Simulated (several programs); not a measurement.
## Many methods on one cell: SnSTe (Janus 1T monolayer)

A free-standing Janus 1T monolayer of SnSTe, relaxed with r2SCAN in the unnamed code, was computed with several methods. In-plane lattice: a = 3.897 Å, b = 3.897 Å, γ = 120.0°; thickness between the outer nuclei 3.22 Å. Sn is surrounded by 3 S at 2.65 Å and 3 Te at 2.89 Å; S is surrounded by 3 Sn at 2.65 Å; Te is surrounded by 3 Sn at 2.89 Å. No spin polarisation and no zero-point or thermal motion; the cell was built from a prototype and may be hypothetical.

```
Sn S Te
1.0
     3.89702    0.00000    0.00000
    -1.94851    3.37492    0.00000
     0.00000    0.00000   30.14874
Sn S Te
1 1 1
Direct
  0.00000 0.00000 0.30311
  0.33333 0.66667 0.34963
  0.66667 0.33333 0.24281
```
The sheet repeats along a and b alone.

Gaps and times are for a single point on this cell. Times are rough, from shared hosts (Intel Xeon Platinum 8488C), and each method has its own mesh and cell size. PM6 (MOPAC), PM7 (MOPAC), GFN1-xTB (tblite) treat a cluster of cells at its zone centre, which samples few k points: where these miss a band edge, the gap comes out too large for that reason alone. Gaps from k meshes are read at a limited set of points (mesh, symmetry points, PBE's band edges), so each method's own least gap may be somewhat smaller. xTB and the PM methods were fitted mostly to molecules, and can miss a solid's gap by electronvolts. Minimal bases can be far off for gaps. Times of the plane-wave ladder aren't listed, since it ran on unlike processors and cards. d marks a direct gap, i an indirect one (no mark: not told apart), a dash a value that wasn't computed or didn't pass its checks.

| method | kind | gap (eV) | atoms computed | processor time |
| --- | --- | --- | --- | --- |
| PM7 (MOPAC) | semi-empirical | 6.23 | cluster | – |
| PM6 (MOPAC) | semi-empirical | 3.60 | cluster | – |
| GFN1-xTB (tblite) | tight binding | 0.33 | cluster | – |
| light PBE (260 eV and a coarse mesh) | light plane-wave | overlap 0.23 | 3 | 3.9 s |
| PBE/single zeta (GPAW) | small basis | 0.07 i | 3 | – |
| PBE | semilocal | overlap 0.25 | 3 | – |
| LDA | semilocal | overlap 0.32 | 3 | – |
| r2SCAN | semilocal | overlap 0.09 | 3 | – |
| PBE+SOC | semilocal | overlap 0.51 | 3 | – |
| PBE0 | hybrid | 0.80 i | 3 | – |
| HSE06 | hybrid | 0.15 i | 3 | – |

Against HSE06 (0.15 eV) and with closed or daggered gaps left aside, the nearest gap at the points sampled is that of PBE/single zeta (GPAW) (-0.08 eV) and the farthest that of PM7 (MOPAC) (+6.08 eV). HSE06 is only a yardstick of convenience, and nearness to it can be luck.

Runs without a result: GFN2-xTB (tblite) (single point).

With PBE and r2SCAN the bands overlap or touch, or nearly. Semilocal functionals can close a real gap, so this doesn't show a metal; small gaps of other methods may in turn close between the points read or with spin-orbit coupling, and the solid may be a semimetal.

Only the rows marked +SOC include spin-orbit coupling.
